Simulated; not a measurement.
# Strain and the gap of Rb2Te (antifluorite)

Rb2Te (antifluorite), relaxed with r2SCAN in a plane-wave code. The symmetry is Fm-3m (No. 225, cubic); a = 8.552 Å in the conventional setting, 52.13 Å³ an atom. Te has 8 Rb at 3.70 Å; Rb has 4 Te at 3.70 Å.

The axes x, y and z are those of this cell:
```
Te Rb
1.0
     0.00000    4.27617    4.27617
     4.27617    0.00000    4.27617
     4.27617    4.27617    0.00000
Te Rb
1 2
Direct
  0.00000 0.00000 0.00000
  0.25000 0.25000 0.25000
  0.75000 0.75000 0.75000
```

Unstrained: PBE gives an indirect gap of 1.915 eV, from X to Γ; the least direct gap is 2.116 eV at Γ. r2SCAN gives an indirect gap of 2.292 eV, from X to Γ; the least direct gap is 2.489 eV at Γ. With HSE06 the valence top lies at X and the conduction bottom at Γ, 2.661 eV higher; the smallest vertical gap, at Γ, is 2.856 eV. Meshes: PBE 6×6×6, r2SCAN 6×6×6, HSE06 4×4×4. Strains are changes of length per length. After each strain the atoms were relaxed again with r2SCAN within the symmetry that the strain leaves, so tilts or polar shifts that break it weren't tested; points keep the names that they have in the unstrained zone. The values are computed, spin-unpolarised, and not measurements.

Changes of the least gap in eV (an overlap counts as a negative gap):
```tsv
strain	volume change (%)	space group	PBE	r2SCAN	HSE06	energy rise, r2SCAN (meV/atom)
biaxial +4.07 % in x and y, z held	+8.3	I4/mmm	-0.166	-0.161	-0.186	14.3
uniaxial -1.3 % along z	-1.3	I4/mmm	+0.013	+0.013	+0.016	0.6
uniaxial -3.45 % along x	-3.5	I4/mmm	+0.034	+0.036	+0.042	4.0
```

Biaxial +4.07 % in x and y, z held. HSE06: the gap goes from 2.661 to 2.475 eV (-0.186 eV). Stress change with r2SCAN, compression positive: xx -1.00, yy -1.00, zz -0.53 GPa.

Uniaxial -1.3 % along z, other directions held. HSE06: the gap goes from 2.661 to 2.677 eV (+0.016 eV). Stress change with r2SCAN, compression positive: xx +0.12, yy +0.12, zz +0.27 GPa.

Uniaxial -3.45 % along x, other directions held. HSE06: the gap goes from 2.661 to 2.703 eV (+0.042 eV). Stress change with r2SCAN, compression positive: xx +0.72, yy +0.34, zz +0.34 GPa.

No spin-orbit coupling is included; it can move band edges with weight on the heavy atoms by tenths of an eV.

The meshes of the hybrids are coarse, so their gaps aren't converged to the digits shown.

Wall times with 3 atoms in the input: PBE single point (4 runs), 1.5 to 2.1 s each; r2SCAN single point (4 runs), 3.5 to 4.9 s each; HSE06 single point (4 runs), 50 to 72 s each. They ran on 2 to 4 threads (processor not recorded). Launch command of the longest: `dft run input.yaml --threads 2 --pin off --max-ram 2211MiB --backend cpu --events-out ev --progress --plain --runs-dir out`. Each time covers all that its run computed. The program was a development build.
